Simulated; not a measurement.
# A C vacancy in 4H-SiC, 255 atoms, charge 0 (h site)

All numbers come from an electronic-structure code (PAW, plane waves, no spin–orbit coupling) at the single k point (¼, ¼, ¼) without its symmetry partners. The atoms were relaxed with PBEsol in a fixed cell; other functionals are single points on those atoms unless said otherwise. The valence top and gap of the host come from its small cell on a dense mesh, with the band extrema sought between the mesh points, lined up by the mean potential, PBEsol gap 2.12 eV, HSE06 gap 3.14 eV.

Cell: a = 12.312 Å, b = 10.663 Å, c = 20.152 Å, α = 90.00°, β = 90.00°, γ = 90.00°.

Nearest atoms after relaxation, from the placed atom (for vacancies from the middle of the vacant sites): Si at 1.80 Å, Si at 1.83 Å, Si at 1.84 Å, Si at 1.85 Å, C at 2.93 Å, C at 2.95 Å, C at 2.95 Å, C at 3.01 Å.

Chemical potentials μ are those of reference phases of the elements at zero temperature by the same functional (the usual solids, diamond for C, grey Sn, and the molecules H2, N2, O2, F2, Cl2, Br2 and S8).

```
functional  E(defect) − E(host) − Σ nμ + q·E_VBM (eV)  monopole (eV)  alignment (eV)  formation energy at E_F = VBM (eV)  moment (μB)             wall time, shared host
    PBEsol                                       4.41           0.00            0.00                                4.41  0 (no spin)  34 s on NVIDIA GB300 (relaxation)
     HSE06                                       5.04           0.00            0.00                                5.04  0 (no spin)            2.6 min on NVIDIA GB300
```

HSE06 one-electron levels near the gap (the ten most localised at most), from the host's valence top:

```
level (eV)  spin  filling  atoms sharing it  element of the atom with most weight
     -0.28  both     2.00             171.6                                spread
     -0.23  both     2.00             187.2                                spread
     -0.13  both     2.00             166.7                                spread
      1.18  both     2.00              13.4                                    Si
      3.06  both     0.00              15.9                                    Si
      3.30  both     0.00              14.2                                    Si
```

All elements are taken at their own reference at once; growth conditions shift these energies, within the limits that competing phases set.

One k point and a cell of this size can leave errors of several tenths of an eV in such numbers.

Removing carbon leaves four silicon dangling bonds that share four electrons. In the usual picture, their symmetric combination is filled and lies low, near or within the valence band, while the remaining pair occupies one member of a split, triply degenerate set. The filled, silicon-centred HSE06 level at 1.18 eV, in the lower half of the gap, fits this picture. The empty level at 3.06 eV is too close to the conduction edge to be assigned firmly as a gap state.

The silicon neighbours sit slightly closer to the vacant site than a normal Si–C bond length, which suggests weak Si–Si rebonding across the vacancy. This recovers only part of the energy of the broken Si–C bonds, so the formation energy remains large, at 5.04 eV with HSE06. Because only carbon is removed, this is the carbon-rich limit, and carbon-poor growth would favour the vacancy. The one-electron levels are not charge transition levels, so they do not test the negative-U behaviour known for this defect.
